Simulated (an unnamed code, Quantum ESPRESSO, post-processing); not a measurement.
# honeycomb GaN, layer by layer, part 5 of 7

What does each added layer of honeycomb GaN bring in screening, and what does it do to the gap?

Quantum ESPRESSO 7.5; plane-wave DFT, PBE, PseudoDojo norm-conserving pseudopotentials; geometry by the unnamed code with PAW datasets.

So far. Step 7 (Band structure, 1 layer: no field): Along this path the valence top lies at K and the conduction bottom at Γ. Step 13 (Electrostatic potential, 2 layers): The slope in the vacuum is 0.100 eV/Å for an applied 0.10 V/Å, as it should be.

**14. Band structure, 2 layers: no field**

n2.f0.bands.in reads:

```
&control
  prefix = 'n2.f0.bands'
  outdir = './out'
  pseudo_dir = './pseudo'
  calculation = 'bands'
  tefield = .true.
  dipfield = .true.
/
&system
  ibrav = 0
  nat = 4
  ntyp = 2
  ecutwfc = 72
  ecutrho = 288
  occupations = 'smearing'
  smearing = 'fd'
  degauss = 0.004
  edir = 3
  emaxpos = 0.97
  eopreg = 0.04
  eamp = 0.0
  nbnd = 22
/
&electrons
  conv_thr = 1e-07
  mixing_beta = 0.4
  electron_maxstep = 120
  mixing_mode = 'local-TF'
/
ATOMIC_SPECIES
  N   14.0070  N.dojo-sr-pbe-0.4.1-standard.upf
  Ga  69.7230  Ga.dojo-sr-pbe-0.4.1-standard.upf
CELL_PARAMETERS angstrom
  3.26606311212094 -0.00000000000000 0.00000000000000
  -1.63303155606047 2.82849362546000 -0.00000000000000
  0.00000000000000 0.00000000000000 20.30000000000000
ATOMIC_POSITIONS crystal
  N   0.666666666667 0.333333333333 0.439693754988
  Ga  0.333333333333 0.666666666667 0.443279977552
  N   0.333333333333 0.666666666667 0.560306364985
  Ga  0.666666666667 0.333333333333 0.556719902475
K_POINTS crystal_b
4
  0.0000000000 0.0000000000 0.0000000000 12
  0.5000000000 0.0000000000 0.0000000000 12
  0.3333333333 0.3333333333 0.0000000000 12
  0.0000000000 0.0000000000 0.0000000000 1
```

Started as:

```
$ cp -r out/n2.f0.save out/n2.f0.bands.save
$ cp out/n2.f0.xml out/n2.f0.bands.xml
$ OMP_NUM_THREADS=1 mpirun -n 4 pw.x -nk 4 -in n2.f0.bands.in > n2.f0.bands.out
```

Log:

```text
[banner, memory and clock lines left out]
Program PWSCF v.7.5 starts

          URL

     Presently no symmetry can be used with electric field

     Atomic positions and unit cell read from directory:
     ./out/n2.f0.bands.save/

     G-vector sticks info

     bravais-lattice index     =            0
     lattice parameter (alat)  =       6.1720  a.u.
     unit-cell volume          =    1265.5299 (a.u.)^3
     number of atoms/cell      =            4
     number of atomic types    =            2
     number of electrons       =        36.00
     number of Kohn-Sham states=           22
     kinetic-energy cutoff     =      72.0000  Ry
     charge density cutoff     =     288.0000  Ry
     Exchange-correlation= PBE
                           (   1   4   3   4   0   0   0)

     celldm(1)=   6.171965  celldm(2)=   0.000000  celldm(3)=   0.000000
     celldm(4)=   0.000000  celldm(5)=   0.000000  celldm(6)=   0.000000

     crystal axes: (cart. coord. in units of alat)
               a(1) = (   1.000000  -0.000000   0.000000 )
               a(2) = (  -0.500000   0.866025  -0.000000 )
               a(3) = (   0.000000   0.000000   6.215434 )

     reciprocal axes: (cart. coord. in units 2 pi/alat)
               b(1) = (  1.000000  0.577350 -0.000000 )
               b(2) = (  0.000000  1.154701 -0.000000 )
               b(3) = (  0.000000  0.000000  0.160890 )

     PseudoPot. # 1 for N  read from file:
     ./pseudo/N.dojo-sr-pbe-0.4.1-standard.upf
     Pseudo is Norm-conserving + core correction, Zval =  5.0
     Generated using ONCVPSP code by D. R. Hamann
     Using radial grid of 1058 points,  4 beta functions with:
                l(1) =   0
                l(2) =   0
                l(3) =   1
                l(4) =   1

     PseudoPot. # 2 for Ga read from file:
     ./pseudo/Ga.dojo-sr-pbe-0.4.1-standard.upf
     Pseudo is Norm-conserving + core correction, Zval = 13.0
     Generated using ONCVPSP code by D. R. Hamann
     Using radial grid of 1902 points,  6 beta functions with:
                l(1) =   0
                l(2) =   0
                l(3) =   1
                l(4) =   1
                l(5) =   2
                l(6) =   2

     atomic species   valence    mass     pseudopotential
     N                 5.00    14.00700     N ( 1.00)
     Ga               13.00    69.72300     Ga( 1.00)

     No symmetry found

   Cartesian axes

     site n.     atom                  positions (alat units)
         1        N      tau(   1) = (   0.5000000   0.2886751   2.7328876  )
         2        Ga     tau(   2) = (  -0.0000000   0.5773503   2.7551775  )
         3        N      tau(   3) = (  -0.0000000   0.5773503   3.4825473  )
         4        Ga     tau(   4) = (   0.5000000   0.2886751   3.4602559  )

     number of k points=    37  Fermi-Dirac smearing, width (Ry)=  0.0040
                       cart. coord. in units 2pi/alat
        k(    1) = (   0.0000000   0.0000000   0.0000000), wk =   0.0540541
        k(    2) = (   0.0416667   0.0240563   0.0000000), wk =   0.0540541
        k(    3) = (   0.0833333   0.0481125   0.0000000), wk =   0.0540541
        k(    4) = (   0.1250000   0.0721688   0.0000000), wk =   0.0540541
        k(    5) = (   0.1666667   0.0962250   0.0000000), wk =   0.0540541
        k(    6) = (   0.2083333   0.1202813   0.0000000), wk =   0.0540541
        k(    7) = (   0.2500000   0.1443376   0.0000000), wk =   0.0540541
        k(    8) = (   0.2916667   0.1683938   0.0000000), wk =   0.0540541
        k(    9) = (   0.3333333   0.1924501   0.0000000), wk =   0.0540541
        k(   10) = (   0.3750000   0.2165064   0.0000000), wk =   0.0540541
        k(   11) = (   0.4166667   0.2405626   0.0000000), wk =   0.0540541
        k(   12) = (   0.4583333   0.2646189   0.0000000), wk =   0.0540541
        k(   13) = (   0.5000000   0.2886751   0.0000000), wk =   0.0540541
        k(   14) = (   0.4861111   0.3127314   0.0000000), wk =   0.0540541
        k(   15) = (   0.4722222   0.3367877   0.0000000), wk =   0.0540541
        k(   16) = (   0.4583333   0.3608439   0.0000000), wk =   0.0540541
        k(   17) = (   0.4444444   0.3849002   0.0000000), wk =   0.0540541
        k(   18) = (   0.4305556   0.4089564   0.0000000), wk =   0.0540541
        k(   19) = (   0.4166667   0.4330127   0.0000000), wk =   0.0540541
        k(   20) = (   0.4027778   0.4570690   0.0000000), wk =   0.0540541
        k(   21) = (   0.3888889   0.4811252   0.0000000), wk =   0.0540541
        k(   22) = (   0.3750000   0.5051815   0.0000000), wk =   0.0540541
        k(   23) = (   0.3611111   0.5292377   0.0000000), wk =   0.0540541
        k(   24) = (   0.3472222   0.5532940   0.0000000), wk =   0.0540541
        k(   25) = (   0.3333333   0.5773503   0.0000000), wk =   0.0540541
        k(   26) = (   0.3055556   0.5292377   0.0000000), wk =   0.0540541
        k(   27) = (   0.2777778   0.4811252   0.0000000), wk =   0.0540541
        k(   28) = (   0.2500000   0.4330127   0.0000000), wk =   0.0540541
        k(   29) = (   0.2222222   0.3849002   0.0000000), wk =   0.0540541
        k(   30) = (   0.1944444   0.3367877   0.0000000), wk =   0.0540541
        k(   31) = (   0.1666667   0.2886751   0.0000000), wk =   0.0540541
        k(   32) = (   0.1388889   0.2405626   0.0000000), wk =   0.0540541
        k(   33) = (   0.1111111   0.1924501   0.0000000), wk =   0.0540541
        k(   34) = (   0.0833333   0.1443376   0.0000000), wk =   0.0540541
        k(   35) = (   0.0555556   0.0962250   0.0000000), wk =   0.0540541
        k(   36) = (   0.0277778   0.0481125   0.0000000), wk =   0.0540541
        k(   37) = (   0.0000000   0.0000000   0.0000000), wk =   0.0540541

     Dense  grid:   104463 G-vectors     FFT dimensions: (  36,  36, 216)

     The potential is recalculated from file :
     ./out/n2.f0.bands.save/charge-density

     Adding external electric field

     Computed dipole along edir(3) :
        Dipole               -0.0000 Ry au,         -0.0000 Debye
        Dipole field         -0.0000 Ry au,

        Potential amp.        0.0000 Ry
        Total length         36.8270 bohr

     Starting wfcs are   26 randomized atomic wfcs

     Band Structure Calculation
     Davidson diagonalization with overlap

     ethr =  2.78E-10,  avg # of iterations = 36.1

     End of band structure calculation

          k = 0.0000 0.0000 0.0000 ( 13081 PWs)   bands (ev):

   -17.1009 -16.6799 -15.1863 -15.1863 -15.1754 -15.1754 -14.8836 -14.8836
   -14.7893 -14.7893 -14.6583 -13.5424  -5.7197  -2.6116  -2.4328  -2.4328
    -1.8528  -1.8528   0.5866   2.1749   3.3330   3.5825

          k = 0.0417 0.0241 0.0000 ( 13113 PWs)   bands (ev):

[...]
-16.5853 -16.4211 -15.0728 -15.0290 -15.0249 -15.0175 -14.9654 -14.9077
   -14.8913 -14.7844 -14.2395 -13.1598  -6.3931  -5.7433  -4.1879  -3.6693
    -2.8243  -1.6105   2.9635   3.1410   4.3206   5.1311

          k = 0.3333 0.1925 0.0000 ( 13024 PWs)   bands (ev):

   -16.5097 -16.3863 -15.0453 -15.0054 -14.9941 -14.9857 -14.9647 -14.9107
   -14.8947 -14.7839 -14.0731 -13.0699  -6.9409  -6.2223  -3.9547  -3.8698
    -2.9945  -1.5808   2.9147   3.3764   4.3570   5.3466

          k = 0.3750 0.2165 0.0000 ( 13046 PWs)   bands (ev):

   -16.4532 -16.3607 -15.0277 -15.0067 -14.9692 -14.9577 -14.9409 -14.9117
   -14.8914 -14.7835 -13.8738 -13.0003  -7.3983  -6.6828  -4.0357  -3.6753
    -3.1370  -1.5976   2.7973   3.5837   4.4315   5.3302

          k = 0.4167 0.2406 0.0000 ( 13058 PWs)   bands (ev):

   -16.4151 -16.3435 -15.0262 -15.0054 -14.9531 -14.9351 -14.9171 -14.9100
   -14.8845 -14.7833 -13.6604 -12.9707  -7.7367  -7.0680  -4.1597  -3.4043
    -3.2442  -1.6573   2.6828   3.7372   4.5358   5.1834

          k = 0.4583 0.2646 0.0000 ( 13066 PWs)   bands (ev):

   -16.3934 -16.3340 -15.0304 -15.0026 -14.9459 -14.9192 -14.9077 -14.8996
   -14.8798 -14.7831 -13.4710 -12.9890  -7.9383  -7.3308  -4.2362  -3.3107
    -3.1946  -1.7321   2.6034   3.8357   4.6629   5.0002

          k = 0.5000 0.2887 0.0000 ( 13038 PWs)   bands (ev):

   -16.3864 -16.3309 -15.0321 -15.0017 -14.9439 -14.9123 -14.9077 -14.8923
   -14.8791 -14.7830 -13.3830 -13.0152  -8.0035  -7.4258  -4.2621  -3.3332
    -3.1121  -1.7685   2.5753   3.8704   4.7975   4.8414

          k = 0.4861 0.3127 0.0000 ( 13040 PWs)   bands (ev):

   -16.3849 -16.3300 -15.0318 -15.0023 -14.9442 -14.9139 -14.9097 -14.8907
   -14.8785 -14.7834 -13.3780 -13.0109  -7.9970  -7.4214  -4.3044  -3.3772
    -3.0938  -1.7654   2.6121   3.9086   4.8207   4.8444

          k = 0.4722 0.3368 0.0000 ( 13052 PWs)   bands (ev):

   -16.3806 -16.3275 -15.0308 -15.0036 -14.9450 -14.9174 -14.9151 -14.8870
   -14.8774 -14.7847 -13.3635 -12.9986  -7.9776  -7.4085  -4.4260  -3.4904
    -3.0544  -1.7579   2.7175   4.0189   4.8537   4.8908

          k = 0.4583 0.3608 0.0000 ( 13054 PWs)   bands (ev):

   -16.3738 -16.3235 -15.0292 -15.0056 -14.9463 -14.9226 -14.9213 -14.8829
   -14.8766 -14.7867 -13.3397 -12.9792  -7.9452  -7.3875  -4.6130  -3.6526
    -3.0056  -1.7504   2.8787   4.1897   4.8710   5.0090

          k = 0.4444 0.3849 0.0000 ( 13054 PWs)   bands (ev):

   -16.3649 -16.3184 -15.0270 -15.0078 -14.9477 -14.9312 -14.9246 -14.8795
   -14.8766 -14.7894 -13.3073 -12.9542  -7.8999  -7.3597  -4.8476  -3.8510
    -2.9481  -1.7476   3.0779   4.3997   4.9023   5.1757

          k = 0.4306 0.4090 0.0000 ( 13032 PWs)   bands (ev):

   -16.3544 -16.3126 -15.0244 -15.0098 -14.9492 -14.9399 -14.9268 -14.8776
   -14.8769 -14.7925 -13.2671 -12.9258  -7.8420  -7.3267  -5.1117  -4.0730
    -2.8809  -1.7530   3.2969   4.6061   4.9735   5.3882

          k = 0.4167 0.4330 0.0000 ( 13042 PWs)   bands (ev):

   -16.3431 -16.3065 -15.0216 -15.0112 -14.9521 -14.9467 -14.9279 -14.8797
   -14.8757 -14.7958 -13.2205 -12.8967  -7.7719  -7.2911  -5.3891  -4.3052
    -2.8037  -1.7694   3.5207   4.7332   5.1415   5.6369

          k = 0.4028 0.4571 0.0000 ( 13028 PWs)   bands (ev):

   -16.3316 -16.3007 -15.0185 -15.0119 -14.9588 -14.9482 -14.9275 -14.8827
   -14.8759 -14.7989 -13.1686 -12.8699  -7.6904  -7.2563  -5.6653  -4.5339
    -2.7165  -1.7983   3.7395   4.7767   5.3921   5.9014

          k = 0.3889 0.4811 0.0000 ( 13044 PWs)   bands (ev):

   -16.3206 -16.2957 -15.0154 -15.0119 -14.9659 -14.9473 -14.9257 -14.8864
   -14.8778 -14.8018 -13.1131 -12.8488  -7.5991  -7.2271  -5.9271  -4.7453
    -2.6204  -1.8413   3.9477   4.7814   5.6619   6.1469

          k = 0.3750 0.5052 0.0000 ( 13048 PWs)   bands (ev):

   -16.3107 -16.2919 -15.0126 -15.0112 -14.9719 -14.9450 -14.9220 -14.8908
   -14.8812 -14.8042 -13.0556 -12.8371  -7.5012  -7.2089  -6.1613  -4.9257
    -2.5163  -1.8996   4.1415   4.7624   5.9169   6.3241

          k = 0.3611 0.5292 0.0000 ( 13060 PWs)   bands (ev):

   -16.3024 -16.2897 -15.0103 -15.0103 -14.9766 -14.9417 -14.9167 -14.8952
   -14.8864 -14.8061 -12.9981 -12.8383  -7.4032  -7.2072  -6.3531  -5.0626
    -2.4060  -1.9742   4.3163   4.7221   6.1357   6.3698

          k = 0.3472 0.5533 0.0000 ( 13054 PWs)   bands (ev):

   -16.2959 -16.2895 -15.0094 -15.0090 -14.9795 -14.9385 -14.9098 -14.8988
   -14.8931 -14.8071 -12.9429 -12.8559  -7.3169  -7.2245  -6.4833  -5.1467
    -2.2913  -2.0657   4.4647   4.6604   6.3014   6.3104

          k = 0.3333 0.5774 0.0000 ( 13050 PWs)   bands (ev):

   -16.2916 -16.2916 -15.0088 -15.0088 -14.9805 -14.9370 -14.9034 -14.8998
   -14.8998 -14.8075 -12.8927 -12.8926  -7.2588  -7.2588  -6.5301  -5.1745
    -2.1744  -2.1743   4.5776   4.5777   6.2824   6.4034

          k = 0.3056 0.5292 0.0000 ( 13058 PWs)   bands (ev):

   -16.3032 -16.2897 -15.0115 -15.0084 -14.9782 -14.9428 -14.9216 -14.8917
   -14.8863 -14.8061 -13.0284 -12.8176  -7.3424  -7.2182  -6.3689  -5.0761
    -2.4412  -1.9444   4.3598   4.6812   6.1863   6.4142

          k = 0.2778 0.4811 0.0000 ( 13070 PWs)   bands (ev):

   -16.3261 -16.2969 -15.0170 -15.0090 -14.9770 -14.9508 -14.9444 -14.8784
   -14.8783 -14.8023 -13.2411 -12.7923  -7.3682  -7.1306  -6.0144  -4.8250
    -2.7645  -1.7394   4.1054   4.6638   5.8532   6.3364

          k = 0.2500 0.4330 0.0000 ( 13066 PWs)   bands (ev):

   -16.3626 -16.3130 -15.0283 -15.0125 -14.9788 -14.9660 -14.9516 -14.8833
   -14.8688 -14.7975 -13.5040 -12.8258  -7.2662  -6.9104  -5.5771  -4.4793
    -3.1244  -1.5840   3.8593   4.5638   5.4585   6.1701

          k = 0.2222 0.3849 0.0000 ( 13060 PWs)   bands (ev):

   -16.4160 -16.3384 -15.0486 -15.0261 -14.9781 -14.9752 -14.9518 -14.9021
   -14.8667 -14.7933 -13.7800 -12.9109  -7.0101  -6.5617  -5.1007  -4.0798
    -3.4923  -1.4980   3.6517   4.3023   5.1785   5.9398

          k = 0.1944 0.3368 0.0000 ( 13048 PWs)   bands (ev):

   -16.4895 -16.3736 -15.0742 -15.0508 -14.9830 -14.9715 -14.9546 -14.9294
   -14.8696 -14.7904 -14.0327 -13.0274  -6.6074  -6.1175  -4.6269  -3.8200
    -3.6568  -1.4885   3.4856   3.8519   5.0845   5.6148

          k = 0.1667 0.2887 0.0000 ( 13031 PWs)   bands (ev):

   -16.5845 -16.4188 -15.1012 -15.0789 -15.0061 -14.9956 -14.9421 -14.9420
   -14.8709 -14.7886 -14.2375 -13.1524  -6.0833  -5.6407  -4.3279  -3.9030
    -3.2364  -1.5470   3.3277   3.3409   4.9905   5.1890

          k = 0.1389 0.2406 0.0000 ( 13063 PWs)   bands (ev):

   -16.6970 -16.4727 -15.1271 -15.1063 -15.0502 -15.0386 -14.9345 -14.9237
   -14.8666 -14.7877 -14.3871 -13.2690  -5.4696  -5.3050  -4.2590  -3.5464
    -2.8428  -1.6535   2.7904   3.1892   4.6758   4.7189

          k = 0.1111 0.1925 0.0000 ( 13111 PWs)   bands (ev):

   -16.8167 -16.5314 -15.1494 -15.1305 -15.0959 -15.0853 -14.9212 -14.9067
   -14.8556 -14.7875 -14.4904 -13.3677  -5.3072  -4.8014  -3.8561  -3.1544
    -2.4976  -1.7854   2.2545   3.0080   4.2591   4.3098

          k = 0.0833 0.1443 0.0000 ( 13119 PWs)   bands (ev):

   -16.9294 -16.5886 -15.1666 -15.1501 -15.1347 -15.1250 -14.9071 -14.8949
   -14.8379 -14.7878 -14.5620 -13.4446  -5.4538  -4.1197  -3.2606  -2.8196
    -2.2198  -1.9248   1.7226   2.7826   3.8553   4.0005

          k = 0.0556 0.0962 0.0000 ( 13095 PWs)   bands (ev):

   -17.0209 -16.6366 -15.1781 -15.1644 -15.1632 -15.1533 -14.8949 -14.8882
   -14.8164 -14.7884 -14.6125 -13.4991  -5.5945  -3.4761  -2.7099  -2.5071
    -2.0912  -1.9987   1.2089   2.5167   3.5572   3.7709

          k = 0.0278 0.0481 0.0000 ( 13117 PWs)   bands (ev):

   -17.0803 -16.6686 -15.1844 -15.1806 -15.1728 -15.1700 -14.8868 -14.8849
   -14.7975 -14.7891 -14.6458 -13.5316  -5.6876  -2.9345  -2.4883  -2.2518
    -2.0662  -1.8907   0.7759   2.2756   3.3868   3.6299

          k = 0.0000 0.0000 0.0000 ( 13081 PWs)   bands (ev):

   -17.1009 -16.6799 -15.1863 -15.1863 -15.1754 -15.1754 -14.8836 -14.8836
   -14.7893 -14.7893 -14.6583 -13.5424  -5.7197  -2.6116  -2.4328  -2.4328
    -1.8528  -1.8528   0.5866   2.1749   3.3330   3.5825

     XML data file, pseudopotentials, collected wavefunctions

```

Numbers from this step:

| Property | Result |
| --- | --- |
| dipole along the normal | 0 e·Å |
| valence top, on the run's zero | -1.488 eV |
| conduction bottom, on the run's zero | 0.5866 eV |
| gap by band count | 2.075 eV |

Band numbers count within the set of bands kept for display. Electronic bands along the path, in eV, zero at the highest filled level of the SCF mesh; v1 is the highest filled band, c1 the lowest empty one:

```
  point     v4     v3     v2     v1    c1    c2    c3    c4
      Γ  -0.94  -0.94  -0.36  -0.36  2.08  3.67  4.83  5.08
halfway  -2.77  -1.95  -1.14  -0.18  4.22  4.56  5.78  6.29
      M  -2.77  -1.84  -1.62  -0.28  4.07  5.36  6.29  6.33
halfway  -3.90  -2.81  -1.31  -0.28  5.01  6.23  6.63  7.13
      K  -5.04  -3.68  -0.68  -0.68  6.07  6.07  7.78  7.90
halfway  -2.83  -2.41  -1.74  -0.05  4.82  4.83  6.48  6.68
      Γ  -0.94  -0.94  -0.36  -0.36  2.08  3.67  4.83  5.08
```

The electronic bands as a text plot (rows in eV, shown from -6.5 to 5.1 only):

```
    4.8 |++++       ++++          ++              ++++++    +++++
    4.4 |    ++++++++++++++    +++                    ++++++
    3.9 |++++    +         ++++                         ++  +++++
    3.4 |      ++                                         ++
    2.9 |    ++                                             ++
    2.4 | +++                                                 ++
    1.9 |+                                                      +
    1.5 |
    1.0 |
    0.5 |
    0.0 |         *********                   **********
   -0.5 |*********         *******************          *********
   -1.0 |****  *****                 **** **            *********
   -1.4 | ** ****   *****    ********       ****      **********
   -1.9 |   *  *****     ********               ********  ****
   -2.4 |    **  *  *****        **             ******  ****
   -2.9 |      ** ****   ********  **         **    ****
   -3.4 |                        *   ***  ****  ****    **
   -3.9 |    *******              **    **    **      ******
   -4.3 |****     ****              **      **      **      *****
   -4.8 |           ****              ******      ****
   -5.3 |             ***                     ******
   -5.8 |               ************************
   -6.3 |                *************
         Γ                   M           K                      Γ
```

Along this path the valence top lies between K and Γ and the conduction bottom at Γ.

**15. Polarisability from the dipole between 0 and 0.1 V/A, 2 layers**

Numbers from this step:

| Quantity | Value |
| --- | --- |
| change of slope in the vacuum | 0.09999 eV/Å |
| polarisability a cell | 3.376 Å³ |
| sheet polarisability 4πα/A | 4.592 Å |

Table of change of the potential energy, second field less first by z:

```
z (Å)  change of the potential energy, second field less first (eV)
    0                                                        -0.392
    1                                                        -0.684
    2                                                        -0.584
    3                                                        -0.484
    4                                                        -0.384
    5                                                        -0.285
    6                                                        -0.185
    7                                                       -0.0922
    8                                                       -0.0282
    9                                                       -0.0136
   10                                                      -0.00289
   11                                                        0.0113
   12                                                        0.0209
   13                                                        0.0689
   14                                                         0.158
   15                                                         0.256
   16                                                         0.356
   17                                                         0.456
   18                                                         0.556
   19                                                         0.656
   20                                                         0.159
```

(Part 5 of 7 ends here.)

[Logs are printed without paths, hosts, clocks, repeated set-up lines and the standing remarks that a program may print on its own settings, such as how far it seeks lower states.]

[Hosts, paths, dates, database ids (printed as entryN), source tags and the programs' standing remarks are cut or masked in the printed files.]

[Maps of the electrostatic potential energy from the unnamed code leave out the sawtooth potential of an applied field or a dipole correction, so their vacuum need not be flat; planar profiles and work functions include it.]
